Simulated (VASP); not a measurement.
# Si49H20 in VASP: further runs

One slab, Si49H20, is run at these levels: PBE+D3(BJ), optB86b-vdW, rev-vdW-DF2; tasks: single point.

All numbers are computed with VASP 6.6.1; they aren't measurements. Logs are shortened: lines on timing, memory, paths and dates and some standing lists are left out, and cuts for length are marked.

### Step 1. The structure

The cell holds a slab with vacuum, 69 atoms: a = 10.862 Å, b = 10.862 Å, c = 23.428 Å, α = 90.00°, β = 90.00°, γ = 90.00°.

The cell was built by a generator and needn't be a form met in nature.

### Step 2. Single point, PBE+D3(BJ)

File INCAR:

```
SYSTEM = Si49H20
ALGO = Fast
EDIFF = 1E-6
ENCUT = 400
GGA = PE
ISIF = 2
ISMEAR = 0
ISYM = 0
IVDW = 12
LASPH = .True.
LCHARG = .False.
LREAL = Auto
LWAVE = .False.
NBANDS = 148
NELM = 60
PREC = Accurate
SIGMA = 0.03
```

File KPOINTS:

```
k-points
0
Gamma
  1 1 1
  0 0 0
```

File POSCAR:

```
Si49H20
1.0
    7.6805938572      7.6805938572      0.0000000000
   -7.6805938572      7.6805938572      0.0000000000
    0.0000000000      0.0000000000     23.4276500000
Si H
49 20
Direct
    0.6866000000      0.3134000000      0.4095000000
    0.8149000000      0.6813000000      0.4096000000
    0.0514000000      0.9487000000      0.4294000000
    0.3187000000      0.1850000000      0.4097000000
    0.9638000000      0.5395000000      0.4383000000
    0.2077000000      0.7922000000      0.4269000000
    0.4605000000      0.0361000000      0.4383000000
    0.5408000000      0.4592000000      0.4395000000
    0.8757000000      0.3891000000      0.3773000000
    0.8847000000      0.8710000000      0.3761000000
    0.1291000000      0.1153000000      0.3760000000
    0.3889000000      0.3760000000      0.3779000000
    0.1140000000      0.6292000000      0.3767000000
    0.3708000000      0.8860000000      0.3768000000
    0.6108000000      0.1243000000      0.3773000000
    0.6240000000      0.6110000000      0.3778000000
    0.9995000000      0.2507000000      0.3241000000
    0.0029000000      0.7492000000      0.3120000000
    0.2509000000      0.9969000000      0.3120000000
    0.4995000000      0.2502000000      0.3124000000
    0.2496000000      0.5002000000      0.3249000000
    0.4998000000      0.7504000000      0.3249000000
    0.7493000000      0.0005000000      0.3241000000
    0.7497000000      0.5005000000      0.3124000000
    0.8735000000      0.1265000000      0.2645000000
    0.8764000000      0.6245000000      0.2568000000
    0.1242000000      0.8758000000      0.2556000000
    0.3755000000      0.1236000000      0.2569000000
    0.1269000000      0.3735000000      0.2646000000
    0.3737000000      0.6263000000      0.2650000000
    0.6264000000      0.8732000000      0.2646000000
    0.6232000000      0.3767000000      0.2565000000
    0.7510000000      0.2490000000      0.2025000000
    0.7489000000      0.7513000000      0.2025000000
    0.9962000000      0.0038000000      0.2025000000
    0.2487000000      0.2511000000      0.2025000000
    0.0035000000      0.4968000000      0.2028000000
    0.2519000000      0.7481000000      0.2022000000
    0.5032000000      0.9966000000      0.2028000000
    0.4960000000      0.5040000000      0.2026000000
    0.8750000000      0.3750000000      0.1455000000
    0.8750000000      0.8750000000      0.1455000000
    0.1250000000      0.1250000000      0.1455000000
    0.3750000000      0.3750000000      0.1455000000
    0.1250000000      0.6250000000      0.1455000000
    0.3750000000      0.8750000000      0.1455000000
    0.6250000000      0.1250000000      0.1455000000
    0.6250000000      0.6250000000      0.1455000000
    0.2715000000      0.7276000000      0.5174000000
    0.9516000000      0.2984000000      0.1067000000
    0.7984000000      0.4516000000      0.1067000000
    0.9516000000      0.7984000000      0.1067000000
    0.7984000000      0.9516000000      0.1067000000
    0.2016000000      0.0484000000      0.1067000000
    0.0484000000      0.2016000000      0.1067000000
    0.4516000000      0.2984000000      0.1067000000
    0.2984000000      0.4516000000      0.1067000000
    0.2016000000      0.5484000000      0.1067000000
    0.0484000000      0.7016000000      0.1067000000
    0.4516000000      0.7984000000      0.1067000000
    0.2984000000      0.9516000000      0.1067000000
    0.7016000000      0.0484000000      0.1067000000
    0.5484000000      0.2016000000      0.1067000000
    0.7016000000      0.5484000000      0.1067000000
    0.5484000000      0.7016000000      0.1067000000
    0.3285000000      0.8311000000      0.5502000000
    0.1675000000      0.6743000000      0.5511000000
    0.3669000000      0.6296000000      0.5076000000
    0.0143000000      0.9862000000      0.4886000000
```

Potentials or basis: VASP PAW PBE potentials, release 64 (Si, H).

Started as:

```sh
$ cat potpaw_PBE.64/Si/POTCAR potpaw_PBE.64/H/POTCAR > POTCAR
$ mpirun -np 8 vasp_gam > vasp.out
```

OUTCAR:

```text
SYSTEM = Si49H20
   EDIFF = 1E-6
   ENCUT = 400
   GGA = PE
   ISIF = 2
   ISMEAR = 0
   ISYM = 0
   IVDW = 12
   LASPH = .True.
   LREAL = Auto
   NELM = 60
   PREC = Accurate
 IVDW          = 12

 ion  position               nearest neighbor table
   1  0.687  0.313  0.410-   9 2.34  15 2.34   8 2.35  24 3.13  20 3.13
   2  0.815  0.681  0.410-  10 2.33  16 2.33   5 2.33  24 3.09
   3  0.051  0.949  0.429-  69 1.50  10 2.36  11 2.36   6 2.40
   4  0.319  0.185  0.410-   7 2.33  11 2.33  12 2.33  20 3.09
   5  0.964  0.539  0.438-   2 2.33   9 2.37  13 2.39
   6  0.208  0.792  0.427-  49 2.34  13 2.36  14 2.36   3 2.40
   7  0.461  0.036  0.438-   4 2.33  15 2.37  14 2.38
   8  0.541  0.459  0.440-   1 2.35  12 2.37  16 2.37
   9  0.876  0.389  0.377-   1 2.34  17 2.37   5 2.37  24 2.38
  10  0.885  0.871  0.376-   2 2.33   3 2.36  23 2.37  18 2.38
  11  0.129  0.115  0.376-   4 2.33   3 2.36  17 2.37  19 2.38
  12  0.389  0.376  0.378-   4 2.33   8 2.37  21 2.38  20 2.38
  13  0.114  0.629  0.377-  18 2.34   6 2.36  21 2.37   5 2.39
  14  0.371  0.886  0.377-  19 2.33   6 2.36  22 2.37   7 2.38
  15  0.611  0.124  0.377-   1 2.34  23 2.37   7 2.37  20 2.38
  16  0.624  0.611  0.378-   2 2.33   8 2.37  22 2.38  24 2.38
  17  0.999  0.251  0.324-   9 2.37  11 2.37  29 2.37  25 2.38
  18  0.003  0.749  0.312-  27 2.32  26 2.32  13 2.34  10 2.38
  19  0.251  0.997  0.312-  27 2.32  28 2.32  14 2.33  11 2.38
  20  0.499  0.250  0.312-  28 2.32  32 2.33  15 2.38  12 2.38   4 3.09   1 3.13
  21  0.250  0.500  0.325-  13 2.37  12 2.38  30 2.38  29 2.38
  22  0.500  0.750  0.325-  14 2.37  16 2.38  30 2.38  31 2.38
  23  0.749  0.001  0.324-  15 2.37  10 2.37  31 2.37  25 2.38
  24  0.750  0.501  0.312-  26 2.32  32 2.33   9 2.38  16 2.38   2 3.09   1 3.13
  25  0.873  0.127  0.264-  17 2.38  23 2.38  33 2.38  35 2.38
  26  0.876  0.624  0.257-  18 2.32  24 2.32  37 2.33  34 2.33
  27  0.124  0.876  0.256-  19 2.32  18 2.32  38 2.33  35 2.33
  28  0.376  0.124  0.257-  19 2.32  20 2.32  39 2.33  36 2.33
  29  0.127  0.373  0.265-  36 2.37  17 2.37  21 2.38  37 2.38
  30  0.374  0.626  0.265-  21 2.38  22 2.38  38 2.38  40 2.38
[... 17 lines left out ...]
  48  0.625  0.625  0.145-  64 1.49  65 1.49  34 2.34  40 2.34
  49  0.272  0.728  0.517-  67 1.49  66 1.50  68 1.50   6 2.34
  50  0.952  0.298  0.107-  41 1.49
  51  0.798  0.452  0.107-  41 1.49
  52  0.952  0.798  0.107-  42 1.49
  53  0.798  0.952  0.107-  42 1.49
  54  0.202  0.048  0.107-  43 1.49
  55  0.048  0.202  0.107-  43 1.49
[... 12 lines left out ...]
  68  0.367  0.630  0.508-  49 1.50
  69  0.014  0.986  0.489-   3 1.50

IMPORTANT INFORMATION: All symmetrisations will be switched off!
NOSYMM: (Re-)initialisation of all symmetry stuff for point group C_1.

----------------------------------------------------------------------------------------

                                     Primitive cell

  volume of cell :    2764.0655

  direct lattice vectors                    reciprocal lattice vectors
     7.680593857  7.680593857  0.000000000     0.065099133  0.065099133  0.000000000
    -7.680593857  7.680593857  0.000000000    -0.065099133  0.065099133  0.000000000
     0.000000000  0.000000000 23.427650000     0.000000000  0.000000000  0.042684606

  length of vectors
    10.862000000 10.862000000 23.427650000     0.092064077  0.092064077  0.042684606

  position of ions in fractional coordinates (direct lattice)
     0.686600000  0.313400000  0.409500000
     0.814900000  0.681300000  0.409600000
     0.051400000  0.948700000  0.429400000
     0.318700000  0.185000000  0.409700000
     0.963800000  0.539500000  0.438300000
     0.207700000  0.792200000  0.426900000
[... 61 lines left out ...]
     0.366900000  0.629600000  0.507600000
     0.014300000  0.986200000  0.488600000

  ion indices of the primitive-cell ions
   primitive index   ion index
                 1           1
                 2           2
                 3           3
                 4           4
                 5           5
                 6           6
[... 61 lines left out ...]
                68          68
                69          69

----------------------------------------------------------------------------------------

 KPOINTS: k-points

Automatic generation of k-mesh.
 Grid dimensions read from file:
 generate k-points for:    1    1    1

 Generating k-lattice:

  Cartesian coordinates                     Fractional coordinates (reciprocal lattice)
     0.065099133  0.065099133  0.000000000     1.000000000  0.000000000  0.000000000
    -0.065099133  0.065099133  0.000000000     0.000000000  1.000000000  0.000000000
     0.000000000  0.000000000  0.042684606     0.000000000  0.000000000  1.000000000

  Length of vectors
     0.092064077  0.092064077  0.042684606

  Shift w.r.t. Gamma in fractional coordinates (k-lattice)
     0.000000000  0.000000000  0.000000000

 Subroutine IBZKPT returns following result:
 ===========================================

 Found      1 irreducible k-points:

 Following reciprocal coordinates:
            Coordinates               Weight
  0.000000  0.000000  0.000000      1.000000
   k-points           NKPTS =      1   k-points in BZ     NKDIM =      1   number of bands    NBANDS=    152
   number of dos      NEDOS =    301   number of ions     NIONS =     69
   total plane-waves  NPLWV = 829440
   dimension x,y,z NGX =    72 NGY =   72 NGZ =  160
   dimension x,y,z NGXF=   144 NGYF=  144 NGZF=  320
   ions per type =              49  20
   NGX,Y,Z   is equivalent  to a cutoff of  11.02, 11.02, 11.35 a.u.
   NGXF,Y,Z  is equivalent  to a cutoff of  22.04, 22.04, 22.71 a.u.
 SYSTEM =  Si49H20
   PREC   = accura    normal or accurate (medium, high low for compatibility)
   ISTART =      0    job   : 0-new  1-cont  2-samecut
   ICHARG =      2    charge: 1-file 2-atom 10-const
   ISPIN  =      1    spin polarized calculation?
   LNONCOLLINEAR =      F non collinear calculations
   LSORBIT =      F    spin-orbit coupling
   LASPH  =      T    aspherical Exc in radial PAW
   ENCUT  =  400.0 eV  29.40 Ry    5.42 a.u.  17.71 17.71 38.20*2*pi/ulx,y,z
   NELM   =     60;   NELMIN=  2; NELMDL= -5     # of ELM steps
   EDIFF  = 0.1E-05   stopping-criterion for ELM
   LREAL  =      T    real-space projection
   EDIFFG = 0.1E-04   stopping-criterion for IOM
   NSW    =      0    number of steps for IOM
   IBRION =     -1    ionic relax: 0-MD 1-quasi-New 2-CG
   NFREE  =      0    steps in history (QN), initial steepest desc. (CG)
   ISIF   =      2    stress and relaxation
   ISYM   =      0    0-nonsym 1-usesym 2-fastsym
   POTIM  = 0.5000    time-step for ionic-motion
   TEBEG  =    0.0;   TEEND  =   0.0 temperature during run
   PSTRESS=    0.0 pullay stress
   NELECT =     216.0000    total number of electrons
   NUPDOWN=      -1.0000    fix difference up-down
   EMIN   =  10.00;   EMAX   =-10.00  energy-range for DOS
   EFERMI =   0.00;   METHOD = LEGACY
   ISMEAR =     0;   SIGMA  =   0.03  broadening in eV -4-tet -1-fermi 0-gaus
   EFERMI_NEDOS =   21; number of points for ismear=-14 and -15
   IALGO  =     68    algorithm
   IMIX   =      4    mixing-type and parameters
     AMIX     =   0.40;   BMIX     =  1.00
     AMIX_MAG =   1.60;   BMIX_MAG =  1.00
  volume/ion in A,a.u.               =      40.06       270.33
  Fermi-wavevector in a.u.,A,eV,Ry     =   0.699912  1.322641  6.665175  0.489877
  Thomas-Fermi vector in A             =   1.783921
   LORBIT       =      0    0 simple, 1 ext, 2 COOP (PROOUT), +10 PAW based schemes
   GGA     = PE    functional components
   LHFCALC =     F    Hartree Fock is set to
   AEXX    =    0.0000 exact exchange contribution
   IVDW    =    12    specifies the selected vdW correction
   LEPSILON=     F    determine dielectric tensor
   LRPA    =     F    only Hartree local field effects (RPA)
 non-spin polarized calculation
 RMM-DIIS sequential band-by-band and
 Gauss-broadening in eV      SIGMA  =   0.03
  energy-cutoff  :      400.00
  volume of cell :     2764.07
 maximum number of plane-waves:     25105
 NGX is ok and might be reduce to    70
   NGX = 35   NGY = 35   NGZ = 77

 number of electron     215.9999964 magnetization

 Free energy of the ion-electron system (eV)
  ---------------------------------------------------
  ext. energy  EPLUGINS =         0.00000000
  ---------------------------------------------------
  free energy    TOTEN  =      -320.48553047 eV

  energy without entropy =     -320.48553047  energy(sigma->0) =     -320.48553047

 E-fermi :  -0.9544     XC(G=0):  -4.2314

 val. band max:       -1.1184010868   @ k =   0.0000   0.0000   0.0000
 cond. band min:      -0.6122045928   @ k =   0.0000   0.0000   0.0000
 fundamental gap:      0.5061964940
 Fermi energy:        -0.9543654801

 k-point     1 :       0.0000    0.0000    0.0000
  band No.  band energies     occupation
      1     -12.5912      2.00000
      2     -11.7443      2.00000
      3     -11.7398      2.00000
      4     -11.6990      2.00000
      5     -11.3086      2.00000
      6     -11.2989      2.00000
[... 112 lines left out ...]
    119       1.0643      0.00000
    120       1.0962      0.00000
 [bands above 120 left out]

------------------------ aborting loop because EDIFF is reached ----------------------------------------

 Edisp (eV)  -12.84178

 E8    (eV) :    -5.3433

  FORCE on cell =-STRESS in cart. coord.  units (eV):
  Direction    XX          YY          ZZ          XY          YZ          ZX
  --------------------------------------------------------------------------------------
  -------------------------------------------------------------------------------------
  Total      15.85942     5.68649    -2.15465     0.01483     0.03901     0.00327
  in kB       9.19284     3.29615    -1.24893     0.00860     0.02261     0.00190
  external pressure =        3.75 kB  Pullay stress =        0.00 kB

 VOLUME and BASIS-vectors are now :
 -----------------------------------------------------------------------------
  energy-cutoff  :      400.00
  volume of cell :     2764.07
      direct lattice vectors                 reciprocal lattice vectors
     7.680593857  7.680593857  0.000000000     0.065099133  0.065099133  0.000000000
    -7.680593857  7.680593857  0.000000000    -0.065099133  0.065099133  0.000000000
     0.000000000  0.000000000 23.427650000     0.000000000  0.000000000  0.042684606

 POSITION                                       TOTAL-FORCE (eV/Angst)
 -----------------------------------------------------------------------------------
      2.86640      7.68059      9.59362         0.004384     -0.003026     -0.008603
      1.02613     11.49170      9.59597         0.003510      0.003557      0.005823
     -6.89180      7.68136     10.05983        -0.016461      0.003381     -0.005631
      1.02690      3.86872      9.59831        -0.005484      0.002415     -0.005315
      3.25888     11.54624     10.26834         0.004397      0.010999     -0.013881
     -4.48931      7.67983     10.00126         0.001215     -0.006637      0.007992
[... 61 lines left out ...]
     -2.01769      7.65371     11.89188        -0.003447     -0.001559      0.005312
     -7.46477      7.68443     11.44675         0.006260     -0.003065     -0.002516
 -----------------------------------------------------------------------------------
    total drift:                                0.003589     -0.001111     -0.040919

  FREE ENERGIE OF THE ION-ELECTRON SYSTEM (eV)
  ---------------------------------------------------
  free  energy   TOTEN  =      -333.3273101280 eV

  energy  without entropy=     -333.3273101280  energy(sigma->0) =     -333.32731013
```

Wall time 92 s (8 MPI ranks of Intel Xeon Platinum 8488C (Sapphire Rapids), shared host); peak memory 0.43 GiB.

What came out:

```
Free energy                : -333.3273 eV
Largest force              : 0.333 eV/Å
Band gap on the k mesh     : 0.51 eV, direct
Dispersion energy per atom : -0.186 eV
```

Forces on the atoms (eV/Å):
```
Si   0.004 -0.003 -0.009
Si   0.004  0.004  0.006
Si  -0.016  0.003 -0.006
Si  -0.005  0.002 -0.005
Si   0.004  0.011 -0.014
Si   0.001 -0.007  0.008
Si   0.005 -0.001 -0.002
Si  -0.004  0.004  0.000
Si  -0.012 -0.005 -0.006
Si   0.007 -0.002 -0.010
Si   0.014 -0.002 -0.001
Si   0.003 -0.005 -0.019
Si  -0.010 -0.011  0.000
Si   0.007 -0.001 -0.010
Si   0.000  0.009 -0.005
Si  -0.011  0.000 -0.005
Si  -0.001 -0.001 -0.004
Si   0.007 -0.006  0.007
Si  -0.003  0.008  0.012
Si  -0.009  0.003  0.027
Si   0.005  0.007  0.014
Si  -0.004 -0.007  0.017
Si  -0.004  0.002  0.003
Si   0.013  0.002  0.006
Si  -0.006  0.000  0.004
Si   0.005  0.006  0.009
Si   0.001 -0.004 -0.001
Si   0.005 -0.015 -0.020
Si  -0.011 -0.005 -0.010
Si  -0.006  0.000 -0.019
Si   0.005  0.006 -0.013
Si   0.001  0.006 -0.021
Si  -0.007  0.000  0.020
Si  -0.008 -0.010 -0.005
Si   0.007  0.001 -0.007
Si   0.007  0.008 -0.001
Si   0.001 -0.002  0.016
Si   0.007 -0.001  0.019
Si  -0.005 -0.007  0.018
Si   0.007 -0.001  0.016
Si   0.287  0.029 -0.033
Si  -0.319 -0.015 -0.087
Si  -0.319  0.014 -0.087
Si  -0.297 -0.007 -0.061
Si   0.322 -0.008 -0.088
Si   0.320  0.013 -0.085
Si   0.287 -0.024 -0.036
Si  -0.297  0.008 -0.062
Si   0.003  0.025  0.004
H   -0.271 -0.020 -0.009
H    0.248  0.021  0.081
H   -0.249  0.030  0.084
H    0.276 -0.025 -0.016
H   -0.249 -0.030  0.084
H    0.276  0.025 -0.017
H   -0.248  0.026  0.081
H    0.283 -0.031 -0.007
H   -0.285  0.010 -0.020
H    0.251 -0.020  0.078
H   -0.285 -0.009 -0.020
H    0.251  0.020  0.078
H   -0.271  0.019 -0.009
H    0.248 -0.021  0.081
H   -0.248 -0.026  0.081
H    0.283  0.030 -0.008
H    0.005 -0.016 -0.008
H    0.000  0.001 -0.010
H   -0.003 -0.002  0.005
H    0.006 -0.003 -0.003
```

Levels at points of the mesh, in eV from the valence-band top:
```csv
k point,band 104,band 105,band 106,band 107,band 108,band 109,band 110,band 111,band 112,band 113
"(0.00, 0.00, 0.00)",-0.48,-0.35,-0.28,-0.13,0.00,0.51,1.15,1.20,1.27,1.29
```

(Continued in part 2 of 2.)
